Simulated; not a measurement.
Notes on BeBr$_{2}$

```yaml
crystal:
  lattice:
    - [0.08003, 0.07825, 5.47886]
    - [5.85072, 0.02554, 0.08040]
    - [2.90921, 5.29696, -2.62579]
  atoms:
    - { symbol: Br, position: [0.10999, 0.08349, 0.24349] }
    - { symbol: Br, position: [0.87551, 0.91775, 0.78855] }
    - { symbol: Br, position: [0.35935, 0.34656, 0.74878] }
    - { symbol: Br, position: [0.62880, 0.65370, 0.26460] }
    - { symbol: Be, position: [0.26221, 0.00532, 0.00665] }
    - { symbol: Be, position: [0.74582, 0.00820, 0.00095] }
```

The numbers come from plane-wave PAW DFT: PBE, no spin polarisation, 420 eV, 4×4×4 (shifted by 0, 0.5, 0.5 steps) k points, fermi-dirac occupations (width 0.1 eV). Nothing was relaxed.

Is it stable against the elements?

-0.97 eV an atom against the elements' usual phases (free molecules for gases, crystals otherwise, with no correction for O₂ or N₂), so it is bound against them; other compounds may still compete. Relaxing would lower it.

What is the band gap?

The gap on the k mesh is 5.16 eV; the mesh may miss the band edges, so the true gap of this level can be smaller.

Which element gives electrons and which takes them?

Bader charges in e: Be +1.63, Br -0.83 to -0.80. In the mean Be gives up most and Br takes most.

What does the stress say?

The pressure is -0.5 GPa (compression positive), so with the atoms held at these fractions the cell would first shrink; the forces are large, so a full relaxation may end otherwise. The principal stresses -3.4, -0.9, 2.7 GPa differ, so its shape would change too.

Which atom feels the largest force, and which way?

The largest is on Br4: 1.42 eV/Å, components (0.89, -1.10, -0.10). It makes 31° with the line to a nearest neighbour, Be5 at 2.29 Å, pointing towards it.

Origin: a strained cell with displaced atoms, so it need not be a known compound. Caveats: an odd or shifted mesh can miss the band edges, so this level's true gap may be smaller.

Cost: the run behind this (6 atoms in its input) took 70 s (wall time) on 2 threads (processor not recorded). The program was a development build.
